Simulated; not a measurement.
Computed Hubbard U of GdSn₃ under several protocols (linear response)

Space group Pm-3m (No. 221). a = 4.670 Å, b = 4.670 Å, c = 4.670 Å, α = 90.00°, β = 90.00°, γ = 90.00°
```tsv
atom	site	symmetry	x	y	z
Gd	1a	m-3m	0.0000	0.0000	0.0000
Sn	3c	4/mm.m	0.0000	0.5000	0.5000
```

Plane waves and PAW, scalar-relativistic (no spin–orbit coupling), 6×6×6 k-mesh, space group Pm-3m; spin: collinear, parallel start. U acts on the Gd 4f shell and is computed by perturbation theory on the q mesh given, once or until it repeats.

Which U does each protocol give?


| functional | mode | start | q mesh | projectors | cutoff (eV) | U (eV) | occupation in the last response cycle | gap with U | largest moment with U (μB) |
| --- | --- | --- | --- | --- | --- | --- | --- | --- | --- |
| PBE | one shot | U = 0 | 2×2×2 | all electron orthogonalised atomic | 420 | Gd 4f: 5.31 | 7.21 | zero (metallic on this mesh) | 7.11 |
| PBE | self-consistent | Gd 6 eV | 2×2×2 | all electron orthogonalised atomic | 420 | Gd 4f: 4.28 | 7.04 | zero (metallic on this mesh) | 7.10 |
| PBEsol | self-consistent | Gd 6 eV | 2×2×2 | all electron orthogonalised atomic | 420 | Gd 4f: 4.32 | 7.04 | zero (metallic on this mesh) | 7.09 |
| PBE | one shot | U = 0 | 2×2×2 | orthogonalised atomic | 420 | Gd 4f: 4.61 | 7.23 | zero (metallic on this mesh) | 7.11 |

U is the difference of the inverse responses of the shell's occupation to a shift of its level, χ0⁻¹ − χ⁻¹. For the run that gives 4.61 eV: 1/(-0.4432) − 1/(-0.1455) = -2.26 + 6.87 = 4.61 eV. χ0 is the response at fixed potentials; the self-consistent χ is smaller in size, because the electrons' repulsion opposes the change. With all else alike, changing the projectors from all electron orthogonalised atomic to orthogonalised atomic moves U by -0.70 eV; changing the functional from PBE to PBEsol moves U by +0.04 eV. The values for Gd 4f spread over 1.0 eV, so a U holds for its own projectors and protocol alone. Of 5 runs of this kind 1 is left out: 1 repeats the settings of a row above.

Caveats: a nearly full, half-full or empty shell responds weakly, so its U is sensitive; filled bands differ between k-points; near a full or half-full shell U depends strongly on the state from which it is measured; only parallel moments were run, and the real order may differ; state of the open shells carried from another run; the cell was built on a prototype listed for this compound, which may not be its ambient form; the q mesh wasn't varied.

Run times: 6 timed runs behind this (inputs of 4 atoms) took 0.86 s to 2.5 min of wall time each (median 25 s), on 4 threads of AMD EPYC 9R45 (Zen 5). Launch command: `dft run input.yaml --threads 4 --pin off --max-ram 6144MiB --backend cpu --events-out ev --progress --plain --runs-dir out`. The hosts were shared, and the program was a development build.
